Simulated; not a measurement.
Input and command of a plane-wave DFT calculation:

```yaml
crystal:
  lattice:
    - [3.7386610052, 0.0, 0.0]
    - [-1.8693305025, 3.2377754066, 0.0]
    - [0.0, 0.0, 5.9873366712]
  atoms:
    - { symbol: Sc, position: [0.3333333333, 0.6666666667, 0.0] }
    - { symbol: Sc, position: [0.6666666667, 0.3333333333, 0.5] }
    - { symbol: Cu, position: [0.3333333333, 0.6666666667, 0.3821] }
    - { symbol: Cu, position: [0.6666666667, 0.3333333333, 0.8821] }
basis:
  ecutwfc: 420
kpoints:
  mp_grid: { grid: [6, 6, 4] }
hamiltonian:
  xc: pbe
scf:
  occupations: { method: gaussian, width: 0.1 }
  lower_state_search: "off"
output:
  forces: true
  stress: true
  eigenvalues: true
```

```bash
dft run input.yaml --threads 1 --pin off --max-ram 2560MiB --backend cpu --events-out ev --progress --plain --runs-dir out
```

Processor: Intel(R) Xeon(R) 6975P-C (Granite Rapids), 1 thread, on a host shared with other jobs.

Q: How long does it run, and how much memory does it take?

A: About 2.3 s on 1 thread of Intel(R) Xeon(R) 6975P-C (Granite Rapids), with other jobs on the host, peak memory 0.36 GiB. It solves 36 bands at 21 k points (the mesh reduced by the symmetry that the task leaves, which can be less than the crystal's) with about 1413 plane waves, in 7 SCF iterations.
